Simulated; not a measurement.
Computed with DFT PBE, scalar-relativistic, plane waves, PAW. All cells share a 420 eV cutoff and Γ-centred k meshes spaced at most about 0.3 Å⁻¹ (about 0.25 or finer for metals, 2π included). No spin polarisation.

Each guess is relaxed in cell and atoms at zero pressure, on a coarse mesh first where it starts far from rest and then on a converged one. The steps can't lower the symmetry of the start, but it can rise. Energies are static (0 K, no zero-point motion).

Two unrelaxed guesses for Ta2BrF3:

Guess 1.

```cif
data_structure
_symmetry_space_group_name_H-M 'P-3m1'
_symmetry_Int_Tables_number 164
_cell_length_a 5.4473
_cell_length_b 5.4473
_cell_length_c 4.4641
_cell_angle_alpha 90.000
_cell_angle_beta 90.000
_cell_angle_gamma 120.000
_cell_volume 114.72
loop_
_atom_site_label
_atom_site_type_symbol
_atom_site_symmetry_multiplicity
_atom_site_Wyckoff_symbol
_atom_site_fract_x
_atom_site_fract_y
_atom_site_fract_z
_atom_site_occupancy
Ta1 Ta 2 d 0.33333 0.66667 0.69786 1
Br1 Br 1 b 0.00000 0.00000 0.50000 1
F1 F 3 e 0.00000 0.50000 0.00000 1
```

Guess 2.

```cif
data_structure
_symmetry_space_group_name_H-M 'P6/mmm'
_symmetry_Int_Tables_number 191
_cell_length_a 5.3776
_cell_length_b 5.3776
_cell_length_c 4.3381
_cell_angle_alpha 90.000
_cell_angle_beta 90.000
_cell_angle_gamma 120.000
_cell_volume 108.64
loop_
_atom_site_label
_atom_site_type_symbol
_atom_site_symmetry_multiplicity
_atom_site_Wyckoff_symbol
_atom_site_fract_x
_atom_site_fract_y
_atom_site_fract_z
_atom_site_occupancy
Ta1 Ta 2 c 0.33333 0.66667 0.00000 1
Br1 Br 1 a 0.00000 0.00000 0.00000 1
F1 F 3 g 0.50000 0.00000 0.50000 1
```

Question: Where do they end, and which end is lower?

Answer: Guess 1 ends lower, by 188 meV/atom. Guess 1: P-3m1 at 19.1 Å³/atom → P-3m1 at 15.2 Å³/atom; Guess 2: P6/mmm at 18.1 Å³/atom → P6/mmm at 13.9 Å³/atom. Counting Br or F atoms around Ta (for each partner element, those within 1.25 times its shortest distance or 1.15 times the sum of covalent radii, where it is the nearest in units of that sum or under 1.3), the end of guess 1 has Ta 6 and the end of guess 2 has Ta 9. End of guess 1. Conventional cell: a = 4.849 Å, c = 4.491 Å. Around Ta lie 3 F at 2.09 Å, 3 Br at 2.88 Å and 3 Ta at 3.12 Å; Br is surrounded by 6 Ta at 2.88 Å and 12 F at 3.30 Å; F has 2 Ta at 2.09 Å, 4 F at 2.42 Å, 2 Ta at 3.25 Å and 4 Br at 3.30 Å. End of guess 2. Conventional cell: a = 5.041 Å, c = 3.795 Å. Ta is surrounded by 6 F at 2.39 Å, 3 Ta at 2.91 Å and 3 Br at 2.91 Å; Br is surrounded by 6 Ta at 2.91 Å and 12 F at 3.15 Å; F is surrounded by 4 Ta at 2.39 Å, 4 F at 2.52 Å and 4 Br at 3.15 Å.

Ends held by symmetry can be saddle points. These runs have no spin–orbit coupling, which can matter for Ta.
